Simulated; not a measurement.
# Energy, volume and coordination in Sn4Ge3

Theory: DFT PBE, scalar-relativistic, plane waves, PAW. All cells share a 420 eV cutoff and Γ-centred k meshes spaced at most about 0.3 Å⁻¹ (about 0.25 or finer for metals, 2π included). No spin polarisation.

All energies are static (0 K, no zero-point motion). Rows are sorted by volume; energies count from the lowest form computed. Coordination counts Ge atoms around Sn (those within 1.25 times the shortest such distance or 1.15 times the sum of covalent radii, 1.27 where that leaves under three; the shortest distance is added where it exceeds 1.18 times the sum of covalent radii; a slash parts the counts of unlike sites).

```tsv
row	form	source	atoms	coordination	V (Å³/atom)	gap on mesh (eV)	ΔE (meV/atom)
1	I-43d	invented	14	Sn 6	24.5	0	30
2	P6/mmm	invented	7	Sn 6 from 3.3 Å/6 from 3.4 Å	24.7	0	76
3	R-3m	invented	7	Sn 3/6	25.2	0	0
4	P-3m1	invented	7	Sn 3/6	26.4	0	29
5	Cmmm	invented	7	Sn 4/5	27.0	0	63
6	P6/mmm	invented	7	Sn 1	28.5	0	?
```

The cell of row 6:

```
Sn Ge
1.0
     5.11106    0.00000    0.00000
    -2.55553    4.42631    0.00000
     0.00000    0.00000    8.81303
Sn Ge
4 3
Direct
  0.33333 0.66667 0.81795
  0.33333 0.66667 0.18205
  0.66667 0.33333 0.18205
  0.66667 0.33333 0.81795
  0.33333 0.66667 0.50000
  0.66667 0.33333 0.50000
  0.00000 0.00000 0.50000
```

Task: Estimate the missing energy, and say where the row ranks.

Result: 134 meV/atom, which puts it above row 2, the highest in the table. Counting Ge atoms around Sn, row 6 has Sn 1 and the lowest form (row 3) has Sn 3/6.

An observed structure of this formula, if there is one, may be missing.

Cells relaxed within their symmetry can be saddle points. Some types were kept out of the candidates beforehand, so the set may lack a known form.
